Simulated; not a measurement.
# Harmonic thermodynamics of Si

All numbers below come from DFT PBE, scalar-relativistic, plane waves, PAW. Plane waves to 420 eV; Γ-centred k mesh 8×8×8; fixed occupations. No spin polarisation. Phonons by linear response, acoustic sum rule imposed.

Equilibrium structure at this level:
Space group Fd-3m:1 (No. 227). a = 5.470 Å, b = 5.470 Å, c = 5.470 Å, α = 90.00°, β = 90.00°, γ = 90.00°
```csv
atom,site,symmetry,x,y,z
Si,8a,-43m,0.2500,0.2500,0.2500
```

The cell has the diamond type, in a space group that the Crystallography Open Database lists for this formula; it was reached from a generator's guess.

Force constants from linear response on a 4×4×4 q mesh, interpolated to a fine mesh.

Phonon density of states, in bins of 10 cm⁻¹:
bin centre (cm⁻¹), share of modes (%) and a bar:
```
        5        0.0
       15        0.0
       25        0.0
       35        0.1
       45        0.1
       55        0.2
       65        0.2 #
       75        0.4 #
       85        0.5 ##
       95        0.8 ##
      105        1.2 ####
      115        2.6 ########
      125        2.9 ########
      135        3.1 #########
      145        4.2 ############
      155        4.5 #############
      165        3.3 ##########
      175        2.9 #########
      185        2.7 ########
      195        2.6 ########
      205        2.4 #######
      215        0.4 #
      225        0.3 #
      235        0.4 #
      245        0.4 #
      255        0.5 ##
      265        0.6 ##
      275        0.7 ##
      285        0.9 ###
      295        1.1 ###
      305        1.3 ####
      315        1.8 #####
      325        2.7 ########
      335        1.7 #####
      345        1.1 ###
      355        1.0 ###
      365        1.6 #####
      375        1.8 #####
      385        1.8 #####
      395        1.9 ######
      405        1.7 #####
      415        1.4 ####
      425        1.3 ####
      435        1.2 ####
      445        4.1 ############
      455        9.4 ############################
      465        9.7 #############################
      475       10.2 ##############################
      485        2.8 ########
      495        1.4 ####
      505        0.2
```

(1) What is the zero-point energy per atom?

(2) How large are the vibrational entropy and heat capacity at 300 K?

(3) Tabulate them against temperature.

Answers

(1) 60.3 meV.

(2) S = 2.37 k_B and C_V = 2.41 k_B per atom, 80 % of the Dulong–Petit value.

(3)
```csv
T (K),F_vib (meV/atom),S (k_B/atom),C_V (k_B/atom)
100,58.9,0.50,0.93
200,50.4,1.48,1.92
300,33.6,2.37,2.41
400,10.0,3.10,2.64
500,-19.4,3.70,2.76
600,-53.5,4.21,2.83
700,-91.8,4.65,2.87
800,-133.5,5.04,2.90
900,-178.4,5.38,2.92
1000,-226.2,5.69,2.94
```

The PBE phonon run behind this needed 69 s of wall time on one thread of Intel Xeon at 2.7 GHz, with a peak memory of 0.72 GiB. The command was `dft run input.yaml --threads 1 --pin off --max-ram 2560MiB --backend cpu --events-out ev --progress --plain --runs-dir out`. The host was shared, and the program was a development build.
